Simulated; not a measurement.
# Thickness series of a CoSi2/ZnS/NiSi2 junction, part 4 of 5

Wanted: T(E), the conductance and its decay constant for CoSi2/ZnS/NiSi2. The lower electrode is CoSi2 fluorite(111), the upper one NiSi2 fluorite(111); the barrier is ZnS wurtzite(0001) (whole bilayers). In the first transport cell, after relaxation, the nearest pair of electrode and barrier is Si–S at 2.31 Å, along the normal, at the lower face and Si–Zn at 2.47 Å, along the normal, at the upper one. All share a net of side 3.82 Å, which strains the lower electrode by +0.8 %, the upper one by -0.5 % and the barrier by -0.8 %, against typed lattice constants near PBE's. The first steps treat the bulk electrodes alone.

PBE DFT, plane waves, PAW files (the session's first sound run).

So far, transmission at the Fermi level (a spin, zone mean): step 5 (T(E) of the junction) 0.121. Also channels of the lower lead: step 5 1.27.

**6. Conductance, 55 atoms**

Level of this step: PBE DFT, plane waves, PAW files; ballistic transmission by layer matching between semi-infinite leads.

The conductance needs T(E) within ten thermal energies of the Fermi level, on steps under 1.5 kT, and a finer mesh (24×24), since the current can rest on few wavevectors.

input.yaml reads:

```yaml
crystal:
  lattice:
    - [3.82, 0.0, 0.0]
    - [-1.91, 3.3082170425, 0.0]
    - [0.0, 0.0, 73.6057292302]
  atoms:
    - { symbol: Co, position: [0.66666667, 0.33333333, 0.0951012927] }
    - { symbol: Si, position: [0.0, 0.0, 0.1053678992] }
    - { symbol: Si, position: [0.66666667, 0.33333333, 0.1266141245] }
    - { symbol: Co, position: [0.0, 0.0, 0.1368807309] }
    - { symbol: Si, position: [0.33333333, 0.66666667, 0.1471473374] }
    - { symbol: Si, position: [0.0, 0.0, 0.1683935627] }
    - { symbol: Co, position: [0.33333333, 0.66666667, 0.1786601692] }
    - { symbol: Si, position: [0.66666667, 0.33333333, 0.1889267757] }
    - { symbol: Si, position: [0.33333333, 0.66666667, 0.2101730009] }
    - { symbol: Co, position: [0.66666667, 0.33333333, 0.2204396074] }
    - { symbol: Si, position: [0.0, 0.0, 0.2307062139] }
    - { symbol: Si, position: [0.66666667, 0.33333333, 0.2519524392] }
    - { symbol: Co, position: [0.0, 0.0, 0.2622190457] }
    - { symbol: Si, position: [0.33333333, 0.66666667, 0.2724856521] }
    - { symbol: Si, position: [0.0, 0.0, 0.2937318774] }
    - { symbol: Co, position: [0.33333333, 0.66666667, 0.3039984839] }
    - { symbol: Si, position: [0.66666667, 0.33333333, 0.3142650904] }
    - { symbol: Si, position: [0.33333333, 0.66666667, 0.3355113157] }
    - { symbol: Co, position: [0.66666667, 0.33333333, 0.3457779222] }
    - { symbol: Si, position: [0.0, 0.0, 0.3560445286] }
    - { symbol: Si, position: [0.66666667, 0.33333333, 0.3772907539] }
    - { symbol: Co, position: [0.0, 0.0, 0.3875573604] }
    - { symbol: Si, position: [0.33333333, 0.66666667, 0.3978239669] }
    - { symbol: Si, position: [0.0, 0.0, 0.4190701922] }
    - { symbol: Co, position: [0.33333333, 0.66666667, 0.4293367986] }
    - { symbol: Si, position: [0.66666667, 0.33333333, 0.4406466764] }
    - { symbol: S, position: [0.66666667, 0.33333333, 0.4720832188] }
    - { symbol: Zn, position: [0.0, 0.0, 0.4835218427] }
    - { symbol: S, position: [0.0, 0.0, 0.515169491] }
    - { symbol: Zn, position: [0.66666667, 0.33333333, 0.5268865999] }
    - { symbol: Si, position: [0.66666667, 0.33333333, 0.560500549] }
    - { symbol: Ni, position: [0.0, 0.0, 0.5708677928] }
    - { symbol: Si, position: [0.33333333, 0.66666667, 0.5818741624] }
    - { symbol: Si, position: [0.0, 0.0, 0.6029910838] }
    - { symbol: Ni, position: [0.33333333, 0.66666667, 0.6139974533] }
    - { symbol: Si, position: [0.66666667, 0.33333333, 0.6250038229] }
    - { symbol: Si, position: [0.33333333, 0.66666667, 0.6461207443] }
    - { symbol: Ni, position: [0.66666667, 0.33333333, 0.6571271138] }
    - { symbol: Si, position: [0.0, 0.0, 0.6681334834] }
    - { symbol: Si, position: [0.66666667, 0.33333333, 0.6892504048] }
    - { symbol: Ni, position: [0.0, 0.0, 0.7002567743] }
    - { symbol: Si, position: [0.33333333, 0.66666667, 0.7112631439] }
    - { symbol: Si, position: [0.0, 0.0, 0.7323800653] }
    - { symbol: Ni, position: [0.33333333, 0.66666667, 0.7433864348] }
    - { symbol: Si, position: [0.66666667, 0.33333333, 0.7543928044] }
    - { symbol: Si, position: [0.33333333, 0.66666667, 0.7755097258] }
    - { symbol: Ni, position: [0.66666667, 0.33333333, 0.7865160953] }
    - { symbol: Si, position: [0.0, 0.0, 0.7975224649] }
    - { symbol: Si, position: [0.66666667, 0.33333333, 0.8186393863] }
    - { symbol: Ni, position: [0.0, 0.0, 0.8296457558] }
    - { symbol: Si, position: [0.33333333, 0.66666667, 0.8406521254] }
    - { symbol: Si, position: [0.0, 0.0, 0.8617690468] }
    - { symbol: Ni, position: [0.33333333, 0.66666667, 0.8727754163] }
    - { symbol: Si, position: [0.66666667, 0.33333333, 0.8837817859] }
    - { symbol: Si, position: [0.33333333, 0.66666667, 0.9048987073] }
kpoints:
  mp_grid: { grid: [8, 8, 1] }
scf:
  occupations: { method: fermi_dirac, width: 0.1 }
  max_iter: 150
hamiltonian:
  xc: pbe
output:
  transmission:
    kmesh: [24, 24]
    e_range: [-0.26, 0.27]
    de: 0.0375
    leads: [[11, 14], [41, 44]]
```

Started as:

```sh
$ dft run input.yaml --threads 8 --pin off --max-ram 24576MiB --backend cpu --events-out ev --progress --plain --runs-dir out
```

Numbers of over 12 decimals in the logs are rounded to 6 here.

What it wrote:

```text
[...]
Crystal: 55 atoms, lattice volume = 930.184 Å³
Basis set: ecut = 420 eV, 18125 PW (Γ)
Bands: 290, of which v1, the nominal top of the filled ones, is band 235 counted from 1 (234 counted from 0)
Symmetry: 6 space group operations
[...]
k-points: 10 of 64 (time reversal used)
[...]
SCF iter   1: F=—  HF=-122932.659942 eV  |F-HF|=—  |Δ(HF+E_count)|=         —  Δρ=1.74e-2  dr2=2.74e2  ethr=1.77e-3  ⟨swp⟩=9.1  Hψ=14830  notcnv=0  defer=118
[...]
SCF iter  12: F=-122932.075062 eV  HF=-122932.075062 eV  |F-HF|=8.06e-8  |Δ(HF+E_count)|=   5.78e-8  Δρ=3.00e-6  dr2=8.94e-8  ethr=2.13e-11  ⟨swp⟩=18.3  Hψ=15468  notcnv=0
SCF 1 converged in 12 iterations: F = -122932.075062 eV  dr2 = 8.94e-8
[...]
transmission: 326 of 3233 steps passed
transmission: 652 of 3233 steps passed
[...]
transmission: 3233 of 3233 steps passed
SCF converged after 12 iterations
Free energy (F): -122932.075062 eV
[...]
Internal energy: -122931.402413 eV  (E = F + TS)
E sigma→0 (E₀):  -122931.738737 eV
Entropy (-TS):   -0.672649 eV (-12.230 meV/atom)
Fermi energy:    8.945665 eV
[...]
--- Band table (eV; the first three rows and the last of 10) ---
  k-point 0: bands = [... 231 lower, 10.2098, 10.2278, 10.4291, 10.4291, 10.4517, 10.5784, 10.6257, 10.6257, ... 51 higher]
  k-point 1: bands = [... 231 lower, 9.7898, 9.8758, 9.8955, 9.9340, 10.0367, 10.1319, 10.1599, 10.2988, ... 51 higher]
  k-point 2: bands = [... 231 lower, 8.9968, 9.0733, 9.0805, 9.1203, 9.3116, 9.4742, 9.5065, 9.5312, ... 51 higher]
  k-point 9: bands = [... 231 lower, 8.2383, 8.2541, 8.3245, 8.3718, 8.4296, 8.4525, 8.4860, 8.5150, ... 51 higher]
--- Transmission ---
  basis      : 109 plane waves across, 53 finite elements along
  points     : 61, standing for a mesh of 24 x 24
  filling    : by the input's occupations and mesh, since the crystals that have channels conduct as metals do. If one of these is a semiconductor, that mesh has misplaced its level
[...]
filled         : 12.7 meV over the level at which it is neutral
    channels       : 1.328125e0 a spin
    conductance    : 8.0758e14 S/m² at 300 K; may be off by some 0.0 % by where its bands' edges are placed, 4.1 % from the k-mesh, 0.8 % from the distance to neutral
    slowest decay  : 0.0489 /Å at (0.4167, 0.0417)
[...]
filled         : 20.0 meV under the level at which it is neutral
    channels       : 1.019097e0 a spin
[...]
slowest decay  : 0.0263 /Å at (0.2917, 0.1667)
  junction   : crystal 0 to crystal 1, 20.84 to 53.13 Å
    transmission   : 6.734545e-2 a spin
    conductance    : 3.6776e13 S/m² at 300 K (5.3002e13 on every other point, 3.4906e13 on every other energy)
    error estimate : 5.1 % from the energy spacing and 0.0 % from band edges of the leads and from resonances (wavevectors taken as independent; lower de), 37.6 % from the k-mesh, 14.1 % from the steps of its leads' Hamiltonians or their offsets (lay more layers), 1.7 % from the distance to neutral
    resistance     : 2.5795e-2 Ω µm² beyond half of each lead's own
```

Wall time 4.3 min (8 threads of Arm Neoverse V1, shared host); peak memory 9.4 GiB; 28 min of CPU time.

Numbers from this step:

| Item | Value |
| --- | --- |
| transmission at the Fermi level (a spin, zone mean) | 0.06735 |
| channels of the lower lead | 1.328 |
| channels of the upper lead | 1.019 |
| ballistic conductance of the lower lead | 8.08e14 S/m² |
| ballistic conductance of the upper lead | 6.43e14 S/m² |
| junction conductance | 3.68e13 S/m² |
| error estimates by source, in the log's order | 5.1, 0, 37.6, 14.1, 1.7 % |
| resistance-area product beyond the leads | 0.02579 Ω um² |

One spin. Transmission, zone mean against energy, zero at the Fermi level:

```tsv
energy (eV)	transmission, zone mean
-0.260	0.0452
-0.223	0.0390
-0.185	0.0609
-0.147	0.0388
-0.110	0.0569
-0.072	0.0530
-0.035	0.0516
0.003	0.0673
0.040	0.0587
0.077	0.0576
0.115	0.0712
0.152	0.0683
0.190	0.0648
0.228	0.0592
0.265	0.0684
```

One spin. Table of open channels, zone mean by energy, zero at the Fermi level:

```tsv
energy (eV)	lower lead	upper lead
-0.260	1.59	0.811
-0.223	1.53	0.852
-0.185	1.48	0.894
-0.147	1.44	0.936
-0.110	1.44	1.01
-0.072	1.38	1.03
-0.035	1.35	1.04
0.003	1.33	1.02
0.040	1.29	1.06
0.077	1.21	1.09
0.115	1.20	1.13
0.152	1.20	1.18
0.190	1.20	1.25
0.228	1.13	1.24
0.265	1.15	1.30
```

Transmission over k1 and k2. At 0.0025 eV from the Fermi level.

Ten even steps from '0' (0.000) to '9' (0.877):
```
000000000000000000000000
000190000091000000000000
001920000002910000000000
009210002000129000000000
000000000000000000000000
000000000000000000000000
000000001001000000000000
000020011151110020000000
000000001111110000000000
009000005122215000009000
001200011120021110002100
000910001120002110001900
000120001112002111000210
000090000051222150000090
000000000001111110000000
000000002001115111002000
000000000000010010000000
000000000000000000000000
000000000000000000000000
000000000092100020001290
000000000001920000002910
000000000000019000009100
000000000000000000000000
000000000000000000000000
```
Columns: k1 (b1) from -0.5 to 0.458; rows upwards: k2 (b2) from -0.5 to 0.458.

G = 3.7e13 S/m² (1/G = 0.0272 Ω µm²). The largest error estimate is 38 %, from the mesh across the current. In the worse lead the potential repeats within 7.4 meV, which the program lets pass, though it still puts 14 % of error on the junction's conductance through them. By hand, Landauer's formula with T at one energy: G = (e²/h) ΣT / A = 3.874e-5 S × 0.135 / 12.64 Å² = 4.1e13 S/m², with T summed over both spins. The printed value averages T over the Fermi window and is 0.89 times this.

**7. Conductance, atomic planes in the barrier 8, gap between the electrodes 15.17 Å**

System of this step: CoSi2/ZnS/NiSi2. The cell holds 59 atoms: 9 Co, 34 Si, 4 S, 4 Zn and 8 Ni. Its edges and angles: a = 3.820 Å, b = 3.820 Å, c = 79.953 Å, α = 90.0°, β = 90.0°, γ = 120.0°. Regions: left electrode, 26 atoms (9 Co and 17 Si); barrier, 8 atoms (4 S and 4 Zn); right electrode, 25 atoms (17 Si and 8 Ni). Vacuum lies along c.

Barrier layers are added or taken out in the middle, and the relaxed faces stay.

input.yaml reads:

```yaml
crystal:
  lattice:
    - [3.82, 0.0, 0.0]
    - [-1.91, 3.3082170425, 0.0]
    - [0.0, 0.0, 79.9534816846]
  atoms:
    - { symbol: Co, position: [0.66666667, 0.33333333, 0.087550909] }
    - { symbol: Si, position: [0.0, 0.0, 0.0970024181] }
    - { symbol: Si, position: [0.66666667, 0.33333333, 0.1165618403] }
    - { symbol: Co, position: [0.0, 0.0, 0.1260133493] }
    - { symbol: Si, position: [0.33333333, 0.66666667, 0.1354648584] }
    - { symbol: Si, position: [0.0, 0.0, 0.1550242806] }
    - { symbol: Co, position: [0.33333333, 0.66666667, 0.1644757897] }
    - { symbol: Si, position: [0.66666667, 0.33333333, 0.1739272987] }
    - { symbol: Si, position: [0.33333333, 0.66666667, 0.1934867209] }
    - { symbol: Co, position: [0.66666667, 0.33333333, 0.20293823] }
    - { symbol: Si, position: [0.0, 0.0, 0.2123897391] }
    - { symbol: Si, position: [0.66666667, 0.33333333, 0.2319491613] }
    - { symbol: Co, position: [0.0, 0.0, 0.2414006703] }
    - { symbol: Si, position: [0.33333333, 0.66666667, 0.2508521794] }
    - { symbol: Si, position: [0.0, 0.0, 0.2704116016] }
    - { symbol: Co, position: [0.33333333, 0.66666667, 0.2798631107] }
    - { symbol: Si, position: [0.66666667, 0.33333333, 0.2893146197] }
    - { symbol: Si, position: [0.33333333, 0.66666667, 0.3088740419] }
    - { symbol: Co, position: [0.66666667, 0.33333333, 0.318325551] }
    - { symbol: Si, position: [0.0, 0.0, 0.3277770601] }
    - { symbol: Si, position: [0.66666667, 0.33333333, 0.3473364823] }
    - { symbol: Co, position: [0.0, 0.0, 0.3567879913] }
    - { symbol: Si, position: [0.33333333, 0.66666667, 0.3662395004] }
    - { symbol: Si, position: [0.0, 0.0, 0.3857989226] }
    - { symbol: Co, position: [0.33333333, 0.66666667, 0.3952504317] }
    - { symbol: Si, position: [0.66666667, 0.33333333, 0.4056623835] }
    - { symbol: S, position: [0.66666667, 0.33333333, 0.4346030822] }
    - { symbol: Zn, position: [0.0, 0.0, 0.4451335586] }
    - { symbol: S, position: [0.0, 0.0, 0.474268603] }
    - { symbol: Zn, position: [0.66666667, 0.33333333, 0.4850554546] }
    - { symbol: S, position: [0.66666667, 0.33333333, 0.5139961533] }
    - { symbol: Zn, position: [0.0, 0.0, 0.5245266297] }
    - { symbol: S, position: [0.0, 0.0, 0.5536616741] }
    - { symbol: Zn, position: [0.66666667, 0.33333333, 0.5644485257] }
    - { symbol: Si, position: [0.66666667, 0.33333333, 0.5953937601] }
    - { symbol: Ni, position: [0.0, 0.0, 0.6049379167] }
    - { symbol: Si, position: [0.33333333, 0.66666667, 0.6150704567] }
    - { symbol: Si, position: [0.0, 0.0, 0.6345108409] }
    - { symbol: Ni, position: [0.33333333, 0.66666667, 0.644643381] }
    - { symbol: Si, position: [0.66666667, 0.33333333, 0.654775921] }
    - { symbol: Si, position: [0.33333333, 0.66666667, 0.6742163052] }
    - { symbol: Ni, position: [0.66666667, 0.33333333, 0.6843488453] }
    - { symbol: Si, position: [0.0, 0.0, 0.6944813853] }
    - { symbol: Si, position: [0.66666667, 0.33333333, 0.7139217695] }
    - { symbol: Ni, position: [0.0, 0.0, 0.7240543096] }
    - { symbol: Si, position: [0.33333333, 0.66666667, 0.7341868496] }
    - { symbol: Si, position: [0.0, 0.0, 0.7536272338] }
    - { symbol: Ni, position: [0.33333333, 0.66666667, 0.7637597739] }
    - { symbol: Si, position: [0.66666667, 0.33333333, 0.7738923139] }
    - { symbol: Si, position: [0.33333333, 0.66666667, 0.7933326981] }
    - { symbol: Ni, position: [0.66666667, 0.33333333, 0.8034652382] }
    - { symbol: Si, position: [0.0, 0.0, 0.8135977782] }
    - { symbol: Si, position: [0.66666667, 0.33333333, 0.8330381624] }
    - { symbol: Ni, position: [0.0, 0.0, 0.8431707025] }
    - { symbol: Si, position: [0.33333333, 0.66666667, 0.8533032425] }
    - { symbol: Si, position: [0.0, 0.0, 0.8727436267] }
    - { symbol: Ni, position: [0.33333333, 0.66666667, 0.8828761668] }
    - { symbol: Si, position: [0.66666667, 0.33333333, 0.8930087068] }
    - { symbol: Si, position: [0.33333333, 0.66666667, 0.912449091] }
kpoints:
  mp_grid: { grid: [8, 8, 1] }
scf:
  occupations: { method: fermi_dirac, width: 0.1 }
  max_iter: 150
hamiltonian:
  xc: pbe
output:
  transmission:
    kmesh: [24, 24]
    e_range: [-0.26, 0.27]
    de: 0.0375
    leads: [[11, 14], [45, 48]]
```

What it wrote:

```text
[...]
Crystal: 59 atoms, lattice volume = 1010.403 Å³
Basis set: ecut = 420 eV, 19743 PW (Γ)
Bands: 312, of which v1, the nominal top of the filled ones, is band 253 counted from 1 (252 counted from 0)
Symmetry: 6 space group operations
[...]
k-points: 10 of 64 (time reversal used)
[...]
SCF iter   1: F=—  HF=-131378.120879 eV  |F-HF|=—  |Δ(HF+E_count)|=         —  Δρ=1.71e-2  dr2=3.39e2  ethr=1.77e-3  ⟨swp⟩=9.5  Hψ=16034  notcnv=0  defer=116
[...]
SCF iter  13: F=-131377.497808 eV  HF=-131377.497808 eV  |F-HF|=1.92e-8  |Δ(HF+E_count)|=   1.45e-8  Δρ=9.82e-7  dr2=3.15e-8  ethr=1.98e-11  ⟨swp⟩=18.0  Hψ=13332  notcnv=0
SCF 1 converged in 13 iterations: F = -131377.497808 eV  dr2 = 3.15e-8
[...]
transmission: 368 of 3660 steps passed
transmission: 736 of 3660 steps passed
[...]
transmission: 3660 of 3660 steps passed
SCF converged after 13 iterations
Free energy (F): -131377.497808 eV
[...]
Internal energy: -131376.822049 eV  (E = F + TS)
E sigma→0 (E₀):  -131377.159929 eV
Entropy (-TS):   -0.675759 eV (-11.454 meV/atom)
Fermi energy:    8.778534 eV
[...]
--- Band table (eV; the first three rows and the last of 10) ---
  k-point 0: bands = [... 249 lower, 10.0431, 10.0431, 10.2427, 10.2625, 10.2625, 10.2848, 10.4586, 10.4586, ... 55 higher]
  k-point 1: bands = [... 249 lower, 9.6143, 9.7080, 9.7270, 9.7672, 9.8694, 9.9656, 9.9936, 10.1329, ... 55 higher]
  k-point 2: bands = [... 249 lower, 8.8290, 8.9067, 8.9147, 8.9533, 9.1476, 9.3072, 9.3456, 9.3556, ... 55 higher]
  k-point 9: bands = [... 249 lower, 8.0812, 8.0971, 8.1571, 8.2045, 8.2625, 8.2854, 8.3189, 8.3476, ... 55 higher]
--- Transmission ---
  basis      : 109 plane waves across, 60 finite elements along
  points     : 61, standing for a mesh of 24 x 24
[...]
filled         : 12.6 meV over the level at which it is neutral
    channels       : 1.328125e0 a spin
[...]
slowest decay  : 0.0491 /Å at (0.4167, 0.0417)
[...]
filled         : 19.9 meV under the level at which it is neutral
    channels       : 1.019097e0 a spin
[...]
slowest decay  : 0.0261 /Å at (0.2917, 0.1667)
  junction   : crystal 0 to crystal 1, 20.84 to 59.48 Å
    transmission   : 2.486313e-3 a spin
[...]
resistance     : 6.4771e-1 Ω µm² beyond half of each lead's own
```

Elapsed: 5.6 min, on 8 threads; peak memory 11 GiB.

Numbers from this step:

```yaml
free_energy: -131377.4978 eV
fermi_energy: 8.779 eV
transmission_at_the_fermi_level_a_spin_zone_mean: 0.002486
potential_step_in_the_upper_lead: 7.2 meV
junction_conductance: 1.54e12 S/m²
error_estimates_by_source_in_the_log_s_order: 2.6, 0, 40.4, 20.6, 0.8 %
resistance_area_product_beyond_the_leads: 0.6477 Ω um²
```

One spin. The transmission, zone mean by energy, zero at the Fermi level:

```tsv
energy (eV)	transmission, zone mean
-0.260	0.00146
-0.223	0.00515
-0.185	0.00172
-0.147	0.00380
-0.110	0.00255
-0.072	0.00351
-0.035	0.00205
0.003	0.00249
0.040	0.00286
0.077	0.00203
0.115	0.00236
0.152	0.00265
0.190	0.00265
0.228	0.00297
0.265	0.00439
```

One spin. Table of open channels, zone mean by energy, zero at the Fermi level:

```tsv
energy (eV)	lower lead	upper lead
-0.260	1.59	0.811
-0.223	1.53	0.852
-0.185	1.48	0.894
-0.147	1.44	0.936
-0.110	1.44	1.01
-0.072	1.38	1.04
-0.035	1.35	1.04
0.003	1.33	1.02
0.040	1.29	1.06
0.077	1.21	1.09
0.115	1.20	1.13
0.152	1.20	1.18
0.190	1.20	1.25
0.228	1.13	1.24
0.265	1.15	1.30
```

Transmission over k1 and k2. At 0.0025 eV from the Fermi level.

Values in units of 1e-2, 12 rows by 16 columns, each cell a mean:
```
0.0 0.0 0.5 0.3 0.0 0.0 0.3 0.5 0.0 0.0 0.0 0.0 0.0 0.0 0.0 0.0
0.0 0.7 2.4 0.1 0.0 0.0 0.0 0.2 2.4 0.7 0.0 0.0 0.0 0.0 0.0 0.0
0.0 0.0 0.0 0.1 0.0 0.0 0.0 0.0 0.1 0.0 0.0 0.0 0.0 0.0 0.0 0.0
0.0 0.0 0.0 0.0 0.1 0.2 0.6 0.6 0.1 0.0 0.0 0.0 0.0 0.0 0.0 0.0
0.0 0.5 0.0 0.0 0.0 1.0 1.1 1.5 1.1 1.1 0.0 0.0 0.0 0.5 0.0 0.0
0.0 0.3 2.4 0.1 0.1 0.3 1.2 0.7 0.4 1.3 0.5 0.1 0.0 0.2 2.4 0.0
0.0 0.0 0.6 0.3 0.0 0.1 0.8 1.6 1.0 1.6 1.2 0.6 0.0 0.0 0.5 0.4
0.0 0.0 0.0 0.0 0.0 0.0 0.0 0.2 0.6 1.4 0.5 0.2 0.0 0.0 0.0 0.0
0.0 0.0 0.0 0.0 0.0 0.0 0.0 0.0 0.1 0.0 0.0 0.1 0.0 0.0 0.0 0.0
0.0 0.0 0.0 0.0 0.0 0.0 0.3 0.4 0.1 0.0 0.0 0.0 0.0 0.1 0.4 0.3
0.0 0.0 0.0 0.0 0.0 0.0 0.0 0.3 2.4 0.7 0.0 0.0 0.0 0.6 2.6 0.2
0.0 0.0 0.0 0.0 0.0 0.0 0.0 0.0 0.0 0.0 0.0 0.0 0.0 0.0 0.0 0.0
```
Columns: k1 (b1) from -0.5 to 0.458; rows upwards: k2 (b2) from -0.5 to 0.458.

G = 1.5e12 S/m² (1/G = 0.649 Ω µm²), 0.042 times the step before of this kind. The largest error estimate is 40 %, from the mesh across the current. In the worse lead the potential repeats within 7.2 meV, which the program lets pass, though it still puts 21 % of error on the junction's conductance through them.

(Part 4 of 5 ends here.)

[Logs are printed without paths, hosts, clocks, repeated set-up lines and the standing remarks that a program may print on its own settings, such as how far it seeks lower states.]

[Hosts, paths, dates, database ids (printed as entryN), source tags and the programs' standing remarks are cut or masked in the printed files.]
